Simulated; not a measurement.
Crystal: NiSe2.

```
Ni Se
1.0
     0.00000    2.94802    2.94802
     2.94802    0.00000    2.94802
     2.94802    2.94802    0.00000
Ni Se
1 2
Direct
  0.00000 0.00000 0.00000
  0.25000 0.25000 0.25000
  0.75000 0.75000 0.75000
```

The cell comes from a database or a generator and needn't be the stable form of this composition.

Base run:

```yaml
Program: an electronic-structure code
Functional: PBE
Potentials_or_basis: built-in PAW
Cutoff: 420 eV
Density_cutoff: 1680 eV
k_mesh: 6 × 6 × 6
Occupations: gaussian, width 0.05 eV
Spin: no spin polarisation
Hubbard_terms: Ni d U = 8 eV
```

Its results: band gap on the k mesh none (metal or under the smearing width); pressure 6.8 GPa.

Q: The run is repeated on the same cell with these changes: spin from no spin polarisation to collinear spin, random start; hubbard terms from Ni d U = 8 eV to Ni d U = 3 eV. What comes out?

A: Band gap on the k mesh none (metal or under the smearing width); pressure 7.9 GPa; net moment 0.70 μB per cell; site moments Ni +0.53; Se +0.06 μB.

Several settings changed at once, so the effect can't be laid on one alone.

Caveats: U without spin polarisation on a metal has little footing (some runs); the magnetic or orbital state may not be the lowest (some runs); a cell with one magnetic atom can't hold antiferromagnetic order, which such compounds often take (some runs).

Not every run made on this cell is shown here.

Cost: of two timed runs behind this (PBE+U single point; inputs of 3 atoms), the shorter needed 2 s of wall time and the longer 4.1 s, on 2 threads of Arm Neoverse V1. Launch command: `dft run input.yaml --threads 2 --pin off --max-ram 5632MiB --backend cpu --events-out ev --progress --plain --runs-dir out`. The hosts were shared, and the program was a development build.
